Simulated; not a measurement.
**AlAgO₂: input and output**

Input file of the program:

```yaml
crystal:
  lattice:
    - [5.401246, 0.0, 0.0]
    - [0.0, 6.941224, 0.0]
    - [0.0, 0.0, 5.31093]
  atoms:
    - { symbol: Ag, position: [0.4498, 0.1246, 0.4947] }
    - { symbol: Ag, position: [0.5502, 0.8754, 0.9947] }
    - { symbol: Ag, position: [0.0502, 0.6246, 0.9947] }
    - { symbol: Ag, position: [0.9498, 0.3754, 0.4947] }
    - { symbol: Al, position: [0.0615, 0.1242, 0.996] }
    - { symbol: Al, position: [0.9385, 0.8758, 0.496] }
    - { symbol: Al, position: [0.4385, 0.6242, 0.496] }
    - { symbol: Al, position: [0.5615, 0.3758, 0.996] }
    - { symbol: O, position: [0.3782, 0.1733, 0.9261] }
    - { symbol: O, position: [0.6218, 0.8267, 0.4261] }
    - { symbol: O, position: [0.1218, 0.6733, 0.4261] }
    - { symbol: O, position: [0.8782, 0.3267, 0.9261] }
    - { symbol: O, position: [0.0423, 0.0833, 0.3317] }
    - { symbol: O, position: [0.9577, 0.9167, 0.8317] }
    - { symbol: O, position: [0.4577, 0.5833, 0.8317] }
    - { symbol: O, position: [0.5423, 0.4167, 0.3317] }
  symmetry: { tolerance: 0.0003 }
kpoints:
  mp_grid: { grid: [5, 4, 5], shift: [0, 0, 0] }
magnetization:
  spin_polarized: false
scf:
  occupations: { method: gaussian, width: 0.0108 }
  lower_state_search: "off"
  max_iter: 200
hamiltonian:
  pseudopotentials: { kind: paw }
  xc: r2scan
basis:
  ecutwfc: 500
  fft_grid_basis: typed
output:
  forces: true
  stress: true
  eigenvalues: true
  bader: true
  populations: true
  elf: true
  write_potential: true
  volumetric_format: npy
  dos:
    e_range: [-12, 8]
    de: 0.05
    projected: { site_lists: { Ag: [Ag], Al: [Al], O: [O] } }
checkpoint:
  read: saved_state
```

The run starts from an earlier solution of this cell. 

Output (shortened):

```
SCF iter   1: F=-37138.4853 eV  Δρ=8.05e-4  dr2=6.10e-4  dr2_τ=6.12e-4
SCF iter   2: F=-37138.4855 eV  Δρ=4.08e-4  dr2=1.48e-4  dr2_τ=1.17e-4
SCF iter   3: F=-37138.4856 eV  Δρ=1.18e-4  dr2=2.65e-5  dr2_τ=6.38e-6
SCF iter   4: F=-37138.4856 eV  Δρ=3.81e-5  dr2=1.59e-6  dr2_τ=6.84e-7
SCF iter   5: F=-37138.4856 eV  Δρ=1.27e-5  dr2=2.14e-7  dr2_τ=6.23e-8
SCF iter   6: F=-37138.4856 eV  Δρ=3.91e-6  dr2=1.77e-8  dr2_τ=3.35e-9
Free energy (F): -37138.4856 eV
Harris-Foulkes:  -37138.4856 eV  (|F-HF|=8.75e-9)
Internal energy: -37138.4856 eV  (E = F + TS)
E sigma→0 (E₀):  -37138.4856 eV
Fermi energy:    9.1473 eV
--- Forces (eV/Å), atoms counted from 1 ---
  atom   1  Ag     0.1131    -0.0672     0.0409
  atom   2  Ag    -0.1131     0.0672     0.0409
  atom   3  Ag    -0.1131    -0.0672     0.0409
  atom   4  Ag     0.1131     0.0672     0.0409
  atom   5  Al     0.2338    -0.2640     0.5496
  atom   6  Al    -0.2338     0.2640     0.5496
  atom   7  Al    -0.2338    -0.2640     0.5496
  atom   8  Al     0.2338     0.2640     0.5496
  atom   9  O     -0.6072     0.3090     0.2161
  atom  10  O      0.6072    -0.3090     0.2161
  atom  11  O      0.6072     0.3090     0.2161
  atom  12  O     -0.6072    -0.3090     0.2161
  atom  13  O     -0.3840    -0.8269    -0.8066
  atom  14  O      0.3840     0.8269    -0.8066
  atom  15  O      0.3840    -0.8269    -0.8066
  atom  16  O     -0.3840     0.8269    -0.8066
--- Stress (GPa, compression-positive) ---
        1.0556       0.0000       0.0000
        0.0000       2.0897       0.0000
        0.0000       0.0000      -0.1259
  P = ⅓ Tr σ = 1.0065 GPa (10.065 kbar)
--- Löwdin populations: 16 sites ---
  site symbol       q [e]
     0     Ag     18.2328
     1     Ag     18.2328
     2     Ag     18.2328
     3     Ag     18.2328
     4     Al      1.7519
     5     Al      1.7519
     6     Al      1.7519
     7     Al      1.7519
     8      O      6.9151
     9      O      6.9151
    10      O      6.9151
    11      O      6.9151
    12      O      6.9156
    13      O      6.9156
    14      O      6.9156
    15      O      6.9156
  spilling = 0.0054 (of n_electrons = 136.0000)
```

Origin: a known structure type with other elements, at an estimated volume, so it need not be a known compound.

Cost: the run behind this (16 atoms in its input) needed 4.2 min of wall time on one thread (processor not recorded). The program was a development build.
